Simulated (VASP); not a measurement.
Wanted: the native input for a VASP 6.6.1 run.

- Task: single point
- Functional: PBE
- Potentials or basis: VASP PAW PBE potentials, release 64 (Ti_sv, Se)
- Cutoff: 520 eV
- k mesh: 5 × 5 × 5
- Occupations: gaussian, width 0.05 eV
- Spin: collinear spin, antiferromagnetic start
- Starting moments: [1.0, -1.0, 0.0, 0.0] μB
- Hubbard terms: Ti d U = 3 eV
- Supercell matrix: [0, 1, 1, 1, 0, 1, 1, 1, 0]
- Further INCAR settings: ALGO = Normal; EDIFF = 1e-06; NBANDS = 30

The structure of TiSe lies in POSCAR:

```
TiSe
1.0
    6.2060073000      3.1030036500      3.1030036500
    3.1030036500      6.2060073000      3.1030036500
    3.1030036500      3.1030036500      6.2060073000
Ti Se
2 2
Direct
    0.0000000000      0.0000000000      0.0000000000
    0.5000000000      0.5000000000      0.5000000000
    0.1250000000      0.1250000000      0.1250000000
    0.6250000000      0.6250000000      0.6250000000
```

The cell comes from a database or a generator and needn't be the stable form of this composition.

These files were run (other wordings do the same):

INCAR

```
PREC = Accurate
ENCUT = 520
EDIFF = 1E-6
ISMEAR = 0
SIGMA = 0.05
LREAL = False
LASPH = True
NELM = 80
ALGO = Normal
ISIF = 2
LWAVE = False
LCHARG = True
ISPIN = 2
MAGMOM = 1 -1 0 0
LORBIT = 11
LMAXMIX = 4
LDAU = True
LDAUTYPE = 2
LDAUL = 2 -1
LDAUU = 3 0
LDAUJ = 0 0
LDAUPRINT = 1
GGA = PE
LELF = True
LVHAR = True
NBANDS = 30
```

KPOINTS

```
Automatic mesh
0
Gamma
  5 5 5
```

Potentials or basis: VASP PAW PBE potentials, release 64 (Ti_sv, Se).

The run is started by

```console
$ cat potpaw_PBE.64/Ti_sv/POTCAR potpaw_PBE.64/Se/POTCAR > POTCAR
$ mpirun -np 1 vasp_std > vasp.out
```

Results of the run:

* Pressure: -0.9 GPa
* Band gap on the k mesh: 1.12 eV
* Net moment: 0.00 μB per cell
* Site moments: Ti +1.65, -1.65; Se +0.02, -0.02 μB
* Valence electrons inside the program's atomic spheres: Ti 10.13; Se 3.92

Caveat: an odd mesh through Γ misses points on the zone boundary, where band edges often lie.

It took 12 min on 1 thread of AMD EPYC 7R13 Processor (Zen 3), with other jobs on the host, peak memory 0.64 GiB.
